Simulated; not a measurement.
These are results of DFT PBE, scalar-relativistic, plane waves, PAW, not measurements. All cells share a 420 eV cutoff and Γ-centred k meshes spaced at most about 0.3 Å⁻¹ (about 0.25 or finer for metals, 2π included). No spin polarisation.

Temperature and zero-point effects are left out.

Task: Which of these relaxed structures of NiH₃ is the lowest in energy?
1.

```
CELL_PARAMETERS angstrom
0.00000 2.14647 2.14647
2.14647 0.00000 2.14647
2.14647 2.14647 0.00000
ATOMIC_POSITIONS crystal
Ni 0.00000 0.00000 0.00000
H 0.25000 0.25000 0.25000
H 0.75000 0.75000 0.75000
H 0.50000 0.50000 0.50000
```

2.

```
CELL_PARAMETERS angstrom
2.66536 0.00000 0.00000
0.00000 2.66536 0.00000
0.00000 0.00000 2.66536
ATOMIC_POSITIONS crystal
Ni 0.00000 0.00000 0.00000
H 0.00000 0.50000 0.50000
H 0.50000 0.00000 0.50000
H 0.50000 0.50000 0.00000
```

3.

```
CELL_PARAMETERS angstrom
2.07980 1.20077 3.49788
-2.07980 1.20077 3.49788
0.00000 -2.40154 3.49788
ATOMIC_POSITIONS crystal
Ni 0.50000 0.50000 0.50000
Ni 0.00000 0.00000 0.00000
H 0.12316 0.37684 0.75000
H 0.75000 0.12316 0.37684
H 0.37684 0.75000 0.12316
H 0.87684 0.62316 0.25000
H 0.25000 0.87684 0.62316
H 0.62316 0.25000 0.87684
```

Result: 3. The next of these, cell 2, lies 105 meV/atom higher. Forms: cell 3 AlF3 type, R-3c; cell 2 Cu3Au (L1_2) type, Pm-3m; cell 1 BiF3 (D0_3) type, Fm-3m. Counting H atoms around Ni (those within 1.25 times the shortest such distance or 1.15 times the sum of covalent radii; a plus sign parts nearer from farther groups): cell 3 has Ni 6; cell 2 has Ni 12; cell 1 has Ni 8+6. All come from invented guesses. The lowest form computed isn't among them: it has space group P-3m1 (No. 164), 5.4 Å³/atom and lies 68 meV/atom below the best shown. Even the lowest of the cells shown lies +0.24 eV/atom against the elements.

With hydrogen, zero-point motion can shift such differences by 10 meV/atom or more. A magnetic state wasn't ruled out in cells without spin, among them R-3c, Pm-3m. Cells relaxed within their symmetry can be saddle points. Some types were kept out of the candidates beforehand, so the set may lack a known form.
